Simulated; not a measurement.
## Y started on a K site next to K started on a Ta site in cubic perovskite KTaO3, 40 atoms, charge 0

All numbers come from an electronic-structure code (PAW, plane waves, no spin–orbit coupling) at the single k point (¼, ¼, ¼) without its symmetry partners. The atoms were relaxed with PBEsol in a fixed cell; other functionals are single points on those atoms unless said otherwise. The valence top and gap of the host come from its small cell on a dense mesh, with the band extrema sought between the mesh points, lined up by the mean potential, PBEsol gap 2.13 eV, r²SCAN gap 2.63 eV.

Cell: a = 7.971 Å, b = 7.971 Å, c = 7.971 Å, α = 90.00°, β = 90.00°, γ = 90.00°.

Nearest atoms after relaxation, from the placed atom (for vacancies from the middle of the vacant sites): O at 2.15 Å, O at 2.18 Å, O at 2.33 Å, O at 2.42 Å, O at 2.43 Å, O at 2.54 Å, O at 2.56 Å, O at 2.67 Å.

Chemical potentials μ are those of reference phases of the elements at zero temperature by the same functional (the usual solids, diamond for C, grey Sn, and the molecules H2, N2, O2, F2, Cl2, Br2 and S8).

| functional | E(defect) − E(host) − Σ nμ + q·E_VBM (eV) | monopole (eV) | alignment (eV) | formation energy at E_F = VBM (eV) | moment (μB) | wall time, shared host |
| --- | --- | --- | --- | --- | --- | --- |
| PBEsol | 8.14 | 0.00 | 0.00 | 8.14 | 2.0 | 2.7 min on 7 threads of Neoverse-V2 (relaxation) |
| r²SCAN | 8.68 | 0.00 | 0.00 | 8.68 | 2.0 | 36 s on 7 threads of Neoverse-V2 |

r²SCAN one-electron levels near the gap (the ten most localised at most), from the host's valence top:

| level (eV) | spin | filling | atoms sharing it | element of the atom with most weight |
| --- | --- | --- | --- | --- |
| -0.13 | up | 1.00 | 8.6 | O |
| -0.08 | down | 1.00 | 10.1 | O |
| -0.07 | up | 1.00 | 6.4 | O |
| 0.01 | down | 1.00 | 7.3 | O |
| 0.10 | up | 1.00 | 6.9 | O |
| 0.14 | down | 1.00 | 7.7 | O |
| 0.28 | up | 1.00 | 3.5 | O |
| 0.31 | down | 1.00 | 3.8 | O |
| 1.14 | down | 0.00 | 3.4 | O |
| 1.37 | down | 0.00 | 3.4 | O |

PBEsol tends to spread a hole over several anions where a hybrid would trap it on one, and single points on PBEsol atoms lack that distortion.

All elements are taken at their own reference at once; growth conditions shift these energies, within the limits that competing phases set.

The ideal cubic host may itself distort, and that gain is in these energies.

One k point and a cell of this size can leave errors of several tenths of an eV in such numbers.
